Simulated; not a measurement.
A crystal relaxed with r2SCAN in a PAW code has space group F-43m (No. 216) and a = 5.605 Å.

```
atom  site       x       y       z
  Xx    4a  0.0000  0.0000  0.0000
   N    4d  0.2500  0.2500  0.7500
```

The r2SCAN gap is indirect, 1.51 eV (X to Γ), below the direct gap of 2.51 eV at X. HSE06 gives an indirect gap of 2.17 eV, from X to Γ; the least direct gap is 3.20 eV at X. Meshes: r2SCAN 8×8×8, HSE06 6×6×6. r2SCAN's ε∞ is 7.4 in all directions.

Q: Which element is Xx?
A. La
B. Lu
C. Y
D. Sc

A: A. Xx is La: LaN in the zincblende structure. La is surrounded by 4 N at 2.43 Å; N is surrounded by 4 La at 2.43 Å.

These are computed values for a spin-unpolarised cell that may be hypothetical; none is a measurement.

Spin-orbit coupling is left out.

The meshes of the hybrids are coarse, so their gaps aren't converged to the digits shown.

Cost: 8 timed runs behind this (inputs of 2 atoms) took 1.5 to 77 s of wall time each (median 7.1 s), on 2 threads of Arm Neoverse V1. The hosts were shared, so the times are rough. The program was a development build.
